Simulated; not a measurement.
## YS (wurtzite structure)

Computed with an electronic-structure code (plane waves, PAW, 420 eV cutoff): PBE, scalar-relativistic, no spin polarisation, Γ-centred 10×10×6 mesh, 0.05 eV Gaussian smearing; PAW files: the program's generated set soft_2.

```yaml
crystal:
  lattice:
    - [4.27000, 0.00000, 0.00000]
    - [-2.13500, 3.69792, 0.00000]
    - [0.00000, 0.00000, 7.28021]
  atoms:
    - { symbol: Y, position: [0.66667, 0.33333, 0.99475] }
    - { symbol: Y, position: [0.33333, 0.66667, 0.49475] }
    - { symbol: S, position: [0.66667, 0.33333, 0.63045] }
    - { symbol: S, position: [0.33333, 0.66667, 0.13045] }
```

This is a trial structure; measured cells of the compound in the Crystallography Open Database are in space group Fm-3m (rock salt).

The geometry was relaxed with PBE and stays fixed; the gap of the first row includes a band path, the others are on their meshes. A negative pressure means that the level wants a smaller cell.

| level | k-mesh | gap (eV) | P (GPa) | rough cost (core-min) |
| --- | --- | --- | --- | --- |
| PBE | 10×10×6 | metal | 0.0 | – |
| LDA | 10×10×6 | metal | -3.7 | 0.22 |
| PBE with spin–orbit coupling | 10×10×6 | metal | 0.0 | 1.6 |
| HSE06 | 6×6×4 | metal | -0.5 | 2 |
| PBEsol | 10×10×6 | metal | -2.1 | 0.23 |

**Question.** Give the gap and the pressure for r²SCAN (10×10×6, 500 eV).

**Answer.** Gap zero (metallic), pressure -0.2 GPa; cost about 40 core-seconds.

**Reading the ladder.**

To first order a pressure P at this geometry moves the equilibrium volume by ΔV/V ≈ P/B0, with B0 = 54 GPa from PBE's equation of state: r²SCAN −0.24/54.5 = −0.4 %, about 28.6 Å³/atom; PBEsol −2.15/54.5 = −3.9 %, about 27.6 Å³/atom; LDA −3.69/54.5 = −6.8 %, about 26.8 Å³/atom; HSE06 −0.55/54.5 = −1.0 %, about 28.5 Å³/atom (from 28.74). These are estimates, not relaxations, and those over 6 % overshoot where the cell shrinks, since it stiffens.

The pressures rise from LDA over PBEsol to PBE. The gradient terms favour an uneven density and so weaken the binding; PBEsol's are smaller than PBE's, and LDA has none.

The hybrid's mesh is coarser. The hybrid's pressure is less tightly converged. Pressures are a third of the stress tensor's trace; costs are rough, on shared cores (Arm Neoverse V2).
